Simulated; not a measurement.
# NbSi3: from a trial structure to a relaxed crystal

Computed with an electronic-structure code, DFT PBE, scalar-relativistic, plane waves, PAW. Cutoff 420 eV, Γ-centred k mesh, Gaussian smearing, no spin polarisation in the final step.

NbSi3 was placed on the AlF3 structure type (R-3c, No. 167), with Nb in place of Al, Si in place of F, at a guessed volume.

```xyz
8
Lattice="2.8316 1.6348 4.7653 -2.8316 1.6348 4.7653 0.0000 -3.2696 4.7653" Properties=species:S:1:pos:R:3 pbc="T T T"
Nb    0.0000    0.0000    7.1479
Nb    0.0000    0.0000    0.0000
Si   -0.4106   -1.6348    5.9566
Si    1.6211    0.4618    5.9566
Si   -1.2105    1.1730    5.9566
Si    0.4106    1.6348    8.3392
Si   -1.6211   -0.4618    8.3392
Si    1.2105   -1.1730    8.3392
```

Steps on the 6×6×6 mesh (8 atoms). 10 of 10 steps are shown, and the free energy counts from the last. Trial steps that were taken back and renewals of the plane-wave basis can be among the rows.

```csv
step,ΔF (meV/atom),V (Å³/atom),P (GPa),largest force component (eV/Å)
1,1867.7,16.54,74.82,1.750
2,972.6,18.99,42.09,0.916
3,459.7,21.59,22.03,0.323
4,205.6,24.22,9.73,0.097
5,87.2,26.74,3.13,0.239
6,37.2,28.68,-0.30,0.125
7,30.6,28.59,0.14,0.009
8,2.4,28.59,1.22,0.009
9,0.1,29.22,0.00,0.009
10,0.0,29.22,0.00,0.009
```

Steps on the 12×12×12 mesh (4 atoms). 10 of 21 steps are shown, and the free energy counts from the last.

```tsv
step	ΔF (meV/atom)	V (Å³/atom)	P (GPa)
1	37.0	29.22	0.01
5	32.8	28.68	-0.12
6	30.2	28.09	-0.05
8	21.9	26.46	-0.01
12	21.4	26.09	0.00
14	10.9	25.65	0.16
16	0.6	23.98	0.51
17	0.4	24.40	-0.12
19	0.0	24.27	0.00
21	0.0	24.25	-0.01
```

The cell was then made exact in the group found at 0.06 Å. A final relaxation ran on a 12×12×12 mesh. The relaxed crystal, R-3m (No. 166):

```cif
data_structure
_symmetry_space_group_name_H-M 'R-3m:H'
_symmetry_Int_Tables_number 166
_cell_length_a 5.2313
_cell_length_b 5.2313
_cell_length_c 12.2770
_cell_angle_alpha 90.000
_cell_angle_beta 90.000
_cell_angle_gamma 120.000
_cell_volume 290.96
loop_
_atom_site_label
_atom_site_type_symbol
_atom_site_symmetry_multiplicity
_atom_site_Wyckoff_symbol
_atom_site_fract_x
_atom_site_fract_y
_atom_site_fract_z
_atom_site_occupancy
Nb1 Nb 3 a 0.00000 0.00000 0.00000 1
Si1 Si 9 d 0.33333 0.16667 0.16667 1
```

| Item | Value |
| --- | --- |
| Volume per atom | 24.25 Å³ |
| Density | 3.03 g/cm³ |
| Energy over the elements | 0.72 eV/atom |
| Gap on the 12×12×12 mesh | 0 eV (a metal) |

Energies over the elements count from the elements' standard structures at the same level, with no empirical corrections.

The final run used a 12×12×12 mesh on its 4-atom cell and 0.10 eV smearing. The k mesh leaves about 4 meV/atom of noise in metals.

A structure relaxed within its symmetry needn't be a true minimum.

Cost: 4 runs of about 10 core-minutes in all, on Intel Xeon Platinum 8488C (Sapphire Rapids) (shared hosts).